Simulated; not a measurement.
ZnCdTe2 as one 4-atom ordering (P-4m2) on the zincblende lattice at its r2SCAN geometry, run at 3 levels of theory. All values are calculated for a non-magnetic cell, which may be hypothetical.

The PBE+SOC input:
```yaml
crystal:
  lattice:
    - [4.4640038488, 0.0, 0.0]
    - [0.0, 4.4640038488, 0.0]
    - [0.0, 0.0, 6.3820499923]
  atoms:
    - { symbol: Zn, position: [0.0, 0.0, 0.0] }
    - { symbol: Te, position: [0.0, 0.5, 0.2297606908] }
    - { symbol: Cd, position: [0.5, 0.5, 0.5] }
    - { symbol: Te, position: [0.5, 0.0, 0.7702393092] }
kpoints:
  mp_grid: { grid: [6, 6, 4] }
  band_path:
    path:
      - [0.0, 0.0, 0.0]
      - [0.0, 0.5, 0.0]
      - [0.5, 0.5, 0.0]
      - [0.0, 0.0, 0.5]
      - [0.0, 0.5, 0.5]
      - [0.5, 0.5, 0.5]
    npoints: 1
hamiltonian:
  xc: pbe
scf:
  occupations: { method: fermi_dirac, width: 0.02 }
  n_extra_bands: 10
magnetization:
  noncollinear: true
  spin_orbit: true
output:
  forces: true
  stress: true
  eigenvalues: true
```

Main results, then, where recorded, the levels near the gap in eV from the Fermi energy (columns number the bands from 0), one row a point of the path (Γ, X, M, Z, R, A):
```
Crystal: 4 atoms, lattice volume = 127.177 Å³
Symmetry: 8 space group operations + 8 with time reversal
Magnetic group: BNS 115.284 (UNI 944)
```
```
Basis set: ecut = 420 eV, 2485 PW (Γ)
k-points: 30 of 144 (time reversal used)
SCF 1 converged in 9 iterations: F = -25543.377205 eV  dr2 = 3.68e-8
Free energy (F): -25543.377205 eV
Fermi energy:    7.585539 eV
--- Forces (eV/Å), atoms counted from 1 ---
  atom   1  Zn      0.00000      0.00000      0.00000
  atom   2  Te      0.00000      0.00000      0.01321
  atom   3  Cd      0.00000      0.00000      0.00000
  atom   4  Te      0.00000      0.00000    -0.01321
--- Stress (GPa, compression-positive) ---
        1.268002       0.000000       0.000000
        0.000000       1.268002       0.000000
        0.000000       0.000000       1.246527
  P = ⅓ Tr σ = 1.2608 GPa (12.608 kbar)
```
```tsv
band_56	band_57	band_58	band_59	band_60	band_61	band_62	band_63	band_64	band_65	band_66	band_67	band_68	band_69
-2.367	-2.367	-1.186	-1.186	-0.357	-0.357	-0.278	-0.278	0.278	0.278	1.919	1.919	2.057	2.057
-3.134	-3.134	-2.687	-2.687	-1.593	-1.593	-1.219	-1.219	2.204	2.204	2.903	2.903	4.392	4.392
-2.768	-2.768	-2.674	-2.674	-2.370	-2.370	-2.312	-2.312	1.657	1.657	1.948	1.948	1.986	1.986
-2.133	-2.133	-1.883	-1.883	-1.563	-1.563	-1.295	-1.295	1.935	1.935	2.402	2.402	2.952	2.952
-1.775	-1.775	-1.593	-1.593	-1.231	-1.231	-1.009	-1.009	1.073	1.073	1.264	1.264	4.274	4.274
-3.381	-3.381	-2.917	-2.917	-2.847	-2.847	-2.771	-2.771	3.445	3.445	3.869	3.869	4.161	4.161
```

PBE+SOC gives a direct gap of 0.56 eV at Γ.

Question: In the first input these blocks are replaced (the band path and keys that only write files left aside):
```yaml
kpoints:
  mp_grid: { grid: [4, 4, 4] }
hamiltonian:
  xc: hse06
scf:
  occupations: { method: fixed }
  n_extra_bands: 5
```
(magnetization left out)
What comes out?

Answer:
```
Basis set: ecut = 420 eV, 2485 PW (Γ)
k-points: 18 of 64 (time reversal used)
SCF 1 stopped early in 4 iterations: F = -25535.159080 eV  dr2 = 1.29e-5
Exchange kernel: α = 0.2500, screened, ω = 0.2079 Å⁻¹, Wigner–Seitz truncation, v(0) = 1043.6300 eV·Å³, q-mesh 4×4×4
SCF 2 stopped early in 7 iterations: F = -25548.064315 eV  dr2 = 1.26e-6
hybrid outer 1: dexx = +2.223e-2 eV, tail = 1.66e-4 eV
SCF 3 converged in 5 iterations: F = -25548.064015 eV  dr2 = 4.36e-10
hybrid outer 2: dexx = +1.797e-6 eV, tail = 5.65e-8 eV, Δε = 3.37e-3 eV, ΔF = 2.29e-3 eV/Å
Free energy (F): -25548.064015 eV
Fermi energy:    6.536030 eV
--- Forces (eV/Å), atoms counted from 1 ---
  atom   1  Zn      0.00000      0.00000      0.00000
  atom   2  Te      0.00000      0.00000      0.05797
  atom   3  Cd      0.00000      0.00000      0.00000
  atom   4  Te      0.00000      0.00000    -0.05797
--- Stress (GPa, compression-positive) ---
        0.540269       0.000000       0.000000
        0.000000       0.540269       0.000000
        0.000000       0.000000       0.241581
  P = ⅓ Tr σ = 0.4407 GPa (4.407 kbar)
```
```tsv
band_28	band_29	band_30	band_31	band_32	band_33	band_34
-2.128	-0.114	0.000	0.000	1.756	3.269	3.296
-2.649	-2.286	-1.129	-0.709	3.689	4.403	5.808
-2.199	-2.095	-2.095	-2.002	2.987	3.197	3.197
-1.504	-1.504	-0.967	-0.967	3.371	3.763	4.314
-1.109	-0.903	-0.878	-0.654	2.488	2.665	5.704
-2.831	-2.594	-2.450	-2.450	5.184	5.355	5.480
```
HSE06 gives a direct gap of 1.76 eV at Γ. With the atoms held, the mean pressure is +0.4 GPa (compression positive). The stress of a hybrid is loosely converged here.

PBE0. Against the first input these blocks differ (the band path and keys that only write files left aside):
```yaml
kpoints:
  mp_grid: { grid: [4, 4, 4] }
hamiltonian:
  xc: pbe0
scf:
  occupations: { method: fixed }
  n_extra_bands: 5
```
(magnetization left out)

```
Basis set: ecut = 420 eV, 2485 PW (Γ)
k-points: 18 of 64 (time reversal used)
SCF 1 stopped early in 4 iterations: F = -25535.158657 eV  dr2 = 1.27e-5
SCF 2 stopped early in 6 iterations: F = -25545.783264 eV  dr2 = 7.52e-6
hybrid outer 1: dexx = +3.199e-2 eV, tail = 1.96e-4 eV
SCF 3 converged in 6 iterations: F = -25545.783138 eV  dr2 = 5.34e-10
hybrid outer 2: dexx = +3.176e-6 eV, tail = 8.25e-8 eV, Δε = 5.04e-3 eV, ΔF = 1.83e-3 eV/Å
SCF 4 converged in 2 iterations: F = -25545.783138 eV  dr2 = 5.23e-10
hybrid outer 3: dexx = +1.486e-9 eV, tail = 1.38e-9 eV, Δε = 2.05e-4 eV, ΔF = 8.78e-6 eV/Å
Free energy (F): -25545.783138 eV
Fermi energy:    6.200620 eV
--- Forces (eV/Å), atoms counted from 1 ---
  atom   1  Zn      0.00000      0.00000      0.00000
  atom   2  Te      0.00000      0.00000      0.05860
  atom   3  Cd      0.00000      0.00000      0.00000
  atom   4  Te      0.00000      0.00000    -0.05860
--- Stress (GPa, compression-positive) ---
        0.406579       0.000000       0.000000
        0.000000       0.406579       0.000000
        0.000000       0.000000       0.117407
  P = ⅓ Tr σ = 0.3102 GPa (3.102 kbar)
```
```tsv
band_28	band_29	band_30	band_31	band_32	band_33	band_34
-2.173	-0.098	0.000	0.000	2.371	3.937	3.948
-2.711	-2.345	-1.152	-0.731	4.362	5.091	6.494
-2.244	-2.135	-2.135	-2.041	3.650	3.843	3.843
-1.537	-1.537	-0.996	-0.996	4.039	4.429	4.970
-1.130	-0.914	-0.890	-0.674	3.129	3.315	6.390
-2.898	-2.656	-2.508	-2.508	5.899	6.061	6.158
```

PBE0 gives a direct gap of 2.37 eV at Γ. The mean stress, +0.3 GPa, is small, and the program warns that its thresholds are loose for a hybrid's stress.

Small level splittings and stresses of the hybrids carry the error of their coarser meshes.

Totals of different functionals, or with and without spin-orbit coupling, can't be compared.

Only the levels marked +SOC include spin-orbit coupling.

The meshes of the hybrids are coarse, so their gaps aren't converged to the digits shown.

Time and hardware: 6 timed runs behind this (inputs of 4 atoms) took 17 s to 2.5 min of wall time each (median 54 s), on 2 threads of Arm Neoverse V2. Of these: PBE band structure, 17 s; PBE relaxation, 30 s; r2SCAN relaxation, 61 s; HSE06 single point, 2.5 min; PBE0 single point, 2.5 min. Launch command: `dft run input.yaml --threads 2 --pin off --max-ram 2211MiB --backend cpu --events-out ev --progress --plain --runs-dir out`. Each time covers all that its run computed. The hosts were shared, so the times are rough. The program was a development build.
